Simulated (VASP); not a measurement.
# SrTe in VASP: one cell, several levels of theory

What does VASP give for SrTe (rocksalt), under -0.5 % strain along z alone, the cell held fixed? Runs: PBE, r2SCAN. The results are then set beside those of the unnamed code for the same cell.

Program: VASP 6.6.1. PAW datasets, plane waves. The values are computed, spin-unpolarised, and not measurements.

## 1. Starting point

The cell comes from an earlier relaxation with r2SCAN in another program, then strained, with the atoms relaxed again.

Space group I4/mmm (No. 139), tetragonal; a = 4.742 Å, c = 6.672 Å in the conventional setting, 37.50 Å³ an atom. Around Sr lie 6 Te at 3.34–3.35 Å; around Te lie 6 Sr at 3.34–3.35 Å.

As a file:

```xyz
2
Lattice="0.0000 3.3528 3.3360 3.3528 0.0000 3.3360 3.3528 3.3528 0.0000" Properties=species:S:1:pos:R:3 pbc="T T T"
Sr    0.0000    0.0000    0.0000
Te    3.3528    3.3528    3.3360
```

## 2. PBE

Contents of INCAR:

```
ENCUT = 520.000000
SIGMA = 0.020000
EDIFF = 1.00e-07
GGA = PE
PREC = Accurate
IBRION = -1
ISIF = 2
ISMEAR = -1
NBANDS = 15
NELM = 120
NSW = 0
LASPH = .TRUE.
LCHARG = .TRUE.
LELF = .TRUE.
LWAVE = .FALSE.
LREAL = .FALSE.
```

Contents of KPOINTS:

```
KPOINTS created by Atomic Simulation Environment
0
Gamma
6 6 6
0 0 0
```

Contents of KPOINTS_OPT:

```
special points
6
Reciprocal
0.0000000000 0.0000000000 0.0000000000 1
0.5000000000 0.0000000000 0.5000000000 1
0.6250000000 0.2500000000 0.6250000000 1
0.3750000000 0.3750000000 0.7500000000 1
0.5000000000 0.5000000000 0.5000000000 1
0.5000000000 0.2500000000 0.7500000000 1
```

Contents of POSCAR:

```
Sr Te
 1.0000000000000000
     0.0000000000000000    3.3527582036000001    3.3359944124999998
     3.3527582036000001    0.0000000000000000    3.3359944124999998
     3.3527582036000001    3.3527582036000001    0.0000000000000000
 Sr  Te
   1   1
Cartesian
  0.0000000000000000  0.0000000000000000  0.0000000000000000
  3.3527582036000001  3.3527582036000001  3.3359944124999998
```

Potentials: the recommended PBE PAW datasets, 16 valence electrons in the neutral cell.

Launch:

```
$ mpirun -np 1 vasp_std
```

Printed to the terminal (iteration lines stand in OSZICAR):

```text
POSCAR found type information on POSCAR SrTe
 POSCAR found :  2 types and       2 ions
 LDA part: xc-table for (Slater+PW92), standard interpolation
 POSCAR, INCAR and KPOINTS ok, starting setup
 FFT: planning ... GRIDC
 FFT: planning ... GRID_SOFT
 FFT: planning ... GRID
 WAVECAR not read
 entering main loop
 Start KPOINTS_OPT (optional k-point list driver)
k-point batch [1-6\6]
```

OSZICAR:

```text
N       E                     dE             d eps       ncg     rms          rms(c)
DAV:   1     0.660292194318E+02    0.66029E+02   -0.67983E+03   900   0.924E+02
DAV:   2    -0.436150991495E+01   -0.70391E+02   -0.65186E+02  1159   0.174E+02
DAV:   3    -0.822561696940E+01   -0.38641E+01   -0.38378E+01  1324   0.348E+01
DAV:   4    -0.835733059620E+01   -0.13171E+00   -0.13164E+00  1244   0.632E+00
DAV:   5    -0.835974775371E+01   -0.24172E-02   -0.24171E-02  1278   0.809E-01    0.147E+01
DAV:   6    -0.826116210205E+01    0.98586E-01   -0.13241E-01  1075   0.210E+00    0.872E+00
DAV:   7    -0.826583064613E+01   -0.46685E-02   -0.16585E-01  1146   0.256E+00    0.108E+00
DAV:   8    -0.826594160904E+01   -0.11096E-03   -0.21338E-02   914   0.702E-01    0.395E-01
DAV:   9    -0.826607371754E+01   -0.13211E-03   -0.89551E-04  1173   0.211E-01    0.194E-01
DAV:  10    -0.826630880472E+01   -0.23509E-03   -0.18359E-04   970   0.795E-02    0.462E-02
DAV:  11    -0.826632309782E+01   -0.14293E-04   -0.12313E-05  1203   0.184E-02    0.426E-02
DAV:  12    -0.826632589444E+01   -0.27966E-05   -0.11363E-05  1012   0.163E-02    0.281E-02
DAV:  13    -0.826632628620E+01   -0.39175E-06   -0.36515E-07  1236   0.359E-03    0.774E-03
DAV:  14    -0.826632636499E+01   -0.78793E-07   -0.62177E-08   737   0.126E-03
   1 F= -.82663264E+01 E0= -.82663264E+01  d E =-.333192E-13
       N       E                     dE             ncg
DAV:   1     0.626976024566E+03   -0.28928E+04      180
DAV:   2     0.200588652018E+03   -0.42639E+03      250
DAV:   3     0.176784218343E+03   -0.23804E+02      260
DAV:   4     0.175877578160E+03   -0.90664E+00      255
DAV:   5     0.175869691270E+03   -0.78869E-02      251
DAV:   6     0.175869554934E+03   -0.13634E-03      232
DAV:   7     0.175869553161E+03   -0.17725E-05      260
DAV:   8     0.175869553141E+03   -0.20275E-07      182
```

The lines after F= are the extra pass for the points of KPOINTS_OPT, at fixed density; their E is not a total energy.

OUTCAR, selected sections:

```text
k-points           NKPTS =     30   k-points in BZ     NKDIM =     30   number of bands    NBANDS=     15

   NELECT =      16.0000    total number of electrons

   dimension x,y,z NGX =    36 NGY =   36 NGZ =   36
   dimension x,y,z NGXF=    72 NGYF=   72 NGZF=   72

  energy-cutoff  :      520.00
  volume of cell :       75.00
      direct lattice vectors                 reciprocal lattice vectors
     0.000000000  3.352758204  3.335994412    -0.149130945  0.149130945  0.149880347
     3.352758204  0.000000000  3.335994412     0.149130945 -0.149130945  0.149880347
     3.352758204  3.352758204  0.000000000     0.149130945  0.149130945 -0.149880347

 k-points in reciprocal lattice and weights: KPOINTS created by Atomic Simulation Env
   0.00000000  0.00000000  0.00000000       0.005
   0.16666667  0.00000000  0.00000000       0.037
   0.33333333  0.00000000  0.00000000       0.037
   0.50000000  0.00000000  0.00000000       0.019
   0.16666667  0.16666667  0.00000000       0.009
   0.33333333  0.16666667  0.00000000       0.037
   0.50000000  0.16666667  0.00000000       0.037
  -0.33333333  0.16666667  0.00000000       0.037
[... 22 more k-points ...]

 E-fermi :   3.2830

 k-point     1 :       0.0000    0.0000    0.0000
  band No.  band energies     occupation
      1     -31.9750      2.00000
      2     -13.9633      2.00000
      3     -13.9633      2.00000
      4     -13.9624      2.00000
      5      -7.1869      2.00000
      6       2.7439      2.00000
      7       2.7439      2.00000
      8       2.7488      2.00000
      9       5.5310      0.00000
     10       6.0182      0.00000
     11       6.0182      0.00000
     12       6.0511      0.00000
     13       6.6499      0.00000
     14       6.6715      0.00000
     15      10.2424      0.00000

 k-point     2 :       0.1667    0.0000    0.0000
  band No.  band energies     occupation
      1     -31.9740      2.00000
      2     -13.9933      2.00000
      3     -13.9648      2.00000
      4     -13.9640      2.00000
      5      -7.0458      2.00000
      6       1.7274      2.00000
      7       2.3902      2.00000
      8       2.3932      2.00000
      9       5.8862      0.00000
     10       6.3688      0.00000
     11       6.3856      0.00000
     12       6.9170      0.00000
     13       7.3424      0.00000
     14       7.3695      0.00000
     15      11.0530      0.00000

 k-point     3 :       0.3333    0.0000    0.0000
  band No.  band energies     occupation
      1     -31.9720      2.00000
      2     -14.0523      2.00000
      3     -13.9678      2.00000
      4     -13.9665      2.00000
      5      -6.7417      2.00000
      6       0.4626      2.00000
      7       1.8718      2.00000
      8       1.8735      2.00000
      9       6.1522      0.00000
     10       7.2327      0.00000
     11       7.2405      0.00000
     12       8.3468      0.00000
     13       8.8416      0.00000
     14       8.8741      0.00000
     15      10.7344      0.00000

 k-point     4 :       0.5000    0.0000    0.0000
  band No.  band energies     occupation
      1     -31.9710      2.00000
      2     -14.0809      2.00000
      3     -13.9693      2.00000
      4     -13.9677      2.00000
      5      -6.5755      2.00000
      6      -0.0430      2.00000
      7       1.6643      2.00000
      8       1.6652      2.00000
      9       6.6033      0.00000
     10       7.8787      0.00000
     11       8.0536      0.00000
     12       8.0650      0.00000
     13       9.3711      0.00000
     14       9.4172      0.00000
     15      10.4963      0.00000

 k-point     5 :       0.1667    0.1667    0.0000
  band No.  band energies     occupation
      1     -31.9736      2.00000
      2     -13.9892      2.00000
      3     -13.9714      2.00000
      4     -13.9714      2.00000
      5      -7.0144      2.00000
      6       1.4822      2.00000
      7       2.4431      2.00000
      8       2.4431      2.00000
      9       5.5011      0.00000
     10       6.2119      0.00000
     11       6.8406      0.00000
     12       6.9291      0.00000
     13       6.9291      0.00000
     14       8.5687      0.00000
     15      11.3503      0.00000

 k-point     6 :       0.3333    0.1667    0.0000
  band No.  band energies     occupation
      1     -31.9720      2.00000
      2     -14.0309      2.00000
      3     -13.9770      2.00000
      4     -13.9746      2.00000
      5      -6.8067      2.00000
      6       0.7483      2.00000
      7       1.9077      2.00000
      8       2.0778      2.00000
      9       5.5609      0.00000
     10       6.9920      0.00000
     11       7.3733      0.00000
     12       7.9310      0.00000
     13       8.0105      0.00000
     14       9.4153      0.00000
     15      10.8230      0.00000

 k-point     7 :       0.5000    0.1667    0.0000
  band No.  band energies     occupation
      1     -31.9707      2.00000
      2     -14.0643      2.00000
      3     -13.9823      2.00000
      4     -13.9760      2.00000
      5      -6.6194      2.00000
      6       0.2557      2.00000
      7       1.5036      2.00000
      8       1.7430      2.00000
      9       6.2692      0.00000
     10       7.6909      0.00000
     11       8.2107      0.00000
     12       8.2133      0.00000
     13       8.7674      0.00000
     14       9.2208      0.00000
     15      10.4052      0.00000

 k-point     8 :      -0.3333    0.1667    0.0000
  band No.  band energies     occupation
      1     -31.9710      2.00000
      2     -14.0562      2.00000
      3     -13.9876      2.00000
      4     -13.9694      2.00000
      5      -6.6537      2.00000
      6       0.3388      2.00000
      7       1.6051      2.00000
      8       1.7083      2.00000
      9       6.6609      0.00000
     10       7.3650      0.00000
     11       7.6810      0.00000
     12       8.0437      0.00000
     13       8.3260      0.00000
     14      10.3696      0.00000
     15      10.4768      0.00000

 k-point     9 :      -0.1667    0.1667    0.0000
  band No.  band energies     occupation
      1     -31.9727      2.00000
      2     -14.0199      2.00000
      3     -13.9796      2.00000
      4     -13.9638      2.00000
      5      -6.8719      2.00000
      6       0.9797      2.00000
      7       1.9949      2.00000
      8       2.0825      2.00000
      9       6.3664      0.00000
     10       6.5727      0.00000
     11       6.7288      0.00000
     12       7.2495      0.00000
     13       8.4476      0.00000
     14       8.7465      0.00000
     15      10.9106      0.00000

 k-point    10 :       0.3333    0.3333    0.0000
  band No.  band energies     occupation
      1     -31.9709      2.00000
      2     -14.0291      2.00000
      3     -13.9879      2.00000
      4     -13.9879      2.00000
      5      -6.7877      2.00000
      6       0.7177      2.00000
      7       2.1039      2.00000
      8       2.1039      2.00000
      9       4.7610      0.00000
     10       6.8259      0.00000
     11       7.2858      0.00000
     12       8.4888      0.00000
     13       8.4888      0.00000
     14       9.1701      0.00000
     15      11.4578      0.00000

 k-point    11 :       0.5000    0.3333    0.0000
  band No.  band energies     occupation
      1     -31.9699      2.00000
      2     -14.0395      2.00000
      3     -14.0022      2.00000
      4     -13.9895      2.00000
      5      -6.7051      2.00000
      6       0.7599      2.00000
      7       1.5427      2.00000
      8       1.9121      2.00000
      9       5.1030      0.00000
     10       7.3770      0.00000
     11       7.9012      0.00000
     12       8.4025      0.00000
     13       8.6131      0.00000
     14       8.7954      0.00000
     15      10.9236      0.00000

 k-point    12 :      -0.3333    0.3333    0.0000
  band No.  band energies     occupation
      1     -31.9700      2.00000
      2     -14.0356      2.00000
      3     -14.0197      2.00000
      4     -13.9803      2.00000
      5      -6.6363      2.00000
      6       0.6961      2.00000
      7       1.1444      2.00000
      8       1.7241      2.00000
      9       6.1628      0.00000
     10       7.7259      0.00000
     11       7.8154      0.00000
     12       7.9627      0.00000
     13       9.0508      0.00000
     14       9.0819      0.00000
     15      10.9467      0.00000

[... the tables of k-points 13 to 30 left out ...]

  Total        0.1616149      0.1616149      0.3236328      0.0000000      0.0000000     -0.0000000
  in kB        3.4524888      3.4524888      6.9135845      0.0000000      0.0000000     -0.0000000
  external PRESSURE =       4.6061874 kB  Pullay stress =       0.0000000 kB

 POSITION                                       TOTAL-FORCE (eV/Angst)
 -----------------------------------------------------------------------------------
      0.00000      0.00000      0.00000         0.000000     -0.000000     -0.000000
      3.35276      3.35276      3.33599         0.000000      0.000000      0.000000
 -----------------------------------------------------------------------------------
    total drift:                                0.000000      0.000000      0.000000

  FREE ENERGIE OF THE ION-ELECTRON SYSTEM (eV)
  ---------------------------------------------------
  free  energy   TOTEN  =        -8.2663263650 eV

  energy  without entropy=       -8.2663263650  energy(sigma->0) =       -8.26632636
```

Hardware: 1 MPI rank of Intel Xeon Platinum 8488C, shared host.

The levels at the points of KPOINTS_OPT are read from vasprun.xml.

Levels at the named points, in eV from the top of band v (v: the last filled band by count, c: the next):

```
point    v−1      v     c   c+1
    Γ   0.00   0.00  2.78  3.27
    X  -0.73  -0.73  1.73  3.85
    U  -1.72  -0.94  2.81  4.88
    K  -1.72  -0.95  2.80  4.88
    L  -1.08  -1.08  3.85  5.13
    W  -1.55  -1.49  3.91  3.91
```

PBE gives an indirect gap of 1.73 eV, from Γ to (0.50, 0.50, 0.00); the least direct gap is 2.46 eV. The pressure is 0.46 GPa; the forces vanish within 0.01 eV/Å.

Axes a, b and c in the maps are those of this run's conventional cell (a, b, c = 4.742, 4.742, 6.672 Å).

Density in a lattice plane of the grid's cell (edges 4.74 and 6.67 Å, at 0.000 of the third edge), which holds Sr and Te.

Values in e/Å³, 12 rows by 8 columns:
```
 2.41  1.21  0.12  0.03  0.03  0.03  0.12  1.21
 0.38  0.18  0.04  0.02  0.02  0.02  0.04  0.18
 0.15  0.11  0.05  0.02  0.02  0.02  0.05  0.11
 0.42  0.31  0.12  0.04  0.02  0.04  0.12  0.31
 0.33  0.53  0.26  0.07  0.03  0.07  0.26  0.53
-0.52  0.39  0.35  0.09  0.04  0.09  0.35  0.39
 0.33  0.53  0.26  0.07  0.03  0.07  0.26  0.53
 0.42  0.31  0.12  0.04  0.02  0.04  0.12  0.31
 0.15  0.11  0.05  0.02  0.02  0.02  0.05  0.11
 0.38  0.18  0.04  0.02  0.02  0.02  0.04  0.18
 2.41  1.21  0.12  0.03  0.03  0.03  0.12  1.21
 3.33  2.26  0.22  0.04  0.04  0.04  0.22  2.26
```
Columns run along the first of these edges and rows up along the second, over one cell in 8 and 12 even steps from the bottom left corner. Atoms in the plane (fractional): Sr at (0.00, 0.00), Te at (0.00, 0.50).

ELF in the same plane.

Ten even steps from ' ' (0.02) to '@' (0.87):
```
##%%@@@@++..              ..++@@@@%%
@@@@@@##::                  ::##@@@@
##**++::                      ::++**
....                              ..
======----..              ..----====
@@@@@@%%##++::..      ..::++##%%@@@@
@@@@@@@@@@##++::      ::++##@@@@@@@@
@@@@@@@@@@%%##==..  ..==##%%@@@@@@@@
**##%%@@@@@@%%++..  ..++%%@@@@@@%%##
==++%%@@@@@@%%++..  ..++%%@@@@@@%%++
**##%%@@@@@@%%++..  ..++%%@@@@@@%%##
@@@@@@@@@@%%##==..  ..==##%%@@@@@@@@
@@@@@@@@@@##++::      ::++##@@@@@@@@
@@@@@@%%##++::..      ..::++##%%@@@@
======----..              ..----====
....                              ..
##**++::                      ::++**
@@@@@@##::                  ::##@@@@
##%%@@@@++..              ..++@@@@%%
==**%%@@**..              ..**@@%%**
```
Columns run along the first of these edges and rows up along the second, over one cell in 18 and 20 even steps from the bottom left corner. Atoms in the plane (fractional): Sr at (0.00, 0.00), Te at (0.00, 0.50).

Both are smooth fields of the valence electrons: close to the nuclei they are not physical.

Outside the cores ELF peaks at 0.87 beside Te, off the lines to its neighbours, 1.1 Å from Te; 0.87 in the shell around Te, 1.0 Å from Te.

[end of part 1 of 2]

Wall times with 2 atoms in the input: PBE single point, 49 s; r2SCAN single point, 1.7 min. They ran on one MPI rank of Intel Xeon Platinum 8488C. Each time covers all that its run computed. The machines were shared with other jobs.
